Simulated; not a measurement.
Level of theory: DFT PBE, scalar-relativistic, plane waves, PAW. Settings: cutoff 420 eV, Γ-centred meshes spaced at most about 0.3 Å⁻¹ (2π included), Gaussian smearing. No spin polarisation.

Each guess is relaxed in cell and atoms at zero pressure, on a coarse mesh first where it starts far from rest and then on a converged one. The steps can't lower the symmetry of the start, but it can rise. Energies are static (0 K, no zero-point motion).

Two unrelaxed guesses for YAl3N4:

A.

```
CELL_PARAMETERS angstrom
4.81668 0.00000 0.00000
0.00000 4.81668 0.00000
0.00000 0.00000 4.81668
ATOMIC_POSITIONS crystal
Y 0.50000 0.50000 0.50000
Al 0.50000 0.00000 0.00000
Al 0.00000 0.00000 0.50000
Al 0.00000 0.50000 0.00000
N 0.75000 0.25000 0.75000
N 0.75000 0.75000 0.25000
N 0.25000 0.25000 0.25000
N 0.25000 0.75000 0.75000
```

B.

```
CELL_PARAMETERS angstrom
3.40591 -4.81668 0.00000
3.40591 4.81668 0.00000
0.00000 0.00000 3.40591
ATOMIC_POSITIONS crystal
Y 0.50000 0.50000 0.00000
Al 0.00000 0.00000 0.00000
Al 0.00000 0.50000 0.50000
Al 0.50000 0.00000 0.50000
N 0.75000 0.25000 0.00000
N 0.75000 0.75000 0.50000
N 0.25000 0.25000 0.50000
N 0.25000 0.75000 0.00000
```

Question: Where do they end, and which end is lower?

Answer: A ends lower, by 105 meV/atom. A: P-43m at 14.0 Å³/atom → P-43m at 12.4 Å³/atom; B: Cmmm at 14.0 Å³/atom → Cmmm at 10.1 Å³/atom. Counting N atoms around Al and Y (those within 1.25 times the shortest such distance or 1.15 times the sum of covalent radii), the end of A has Y 4, Al 4 and the end of B has Y 6, Al 6. End of A. Conventional cell: a = 4.632 Å. Y is surrounded by 4 N at 2.18 Å and 12 Al at 3.28 Å; Al is surrounded by 4 N at 1.95 Å, 4 Y at 3.28 Å and 8 Al at 3.28 Å; around N lie 3 Al at 1.95 Å and 1 Y at 2.18 Å. End of B. Conventional cell: a = 6.143 Å, b = 8.574 Å, c = 3.083 Å. Around Y lie 6 N at 2.27–2.29 Å, 10 Al at 3.05–3.07 Å and 2 Y at 3.08 Å; Al on a site of symmetry mmm has 6 N at 2.01–2.07 Å, 10 Al at 3.05–3.08 Å and 2 Y at 3.07 Å; around N on a site of symmetry m2m lie 1 Al at 2.01 Å, 4 Al at 2.18 Å and 1 Y at 2.27 Å; 2 more sites not described.

Ends held by symmetry can be saddle points. Neither end is the lowest form computed: that has Y and Al ordered on zinc blende sites, space group I-42m (No. 121) and lies 59 meV/atom below the better end. Some candidate types were left out of the draw beforehand, so a known form may be missing.
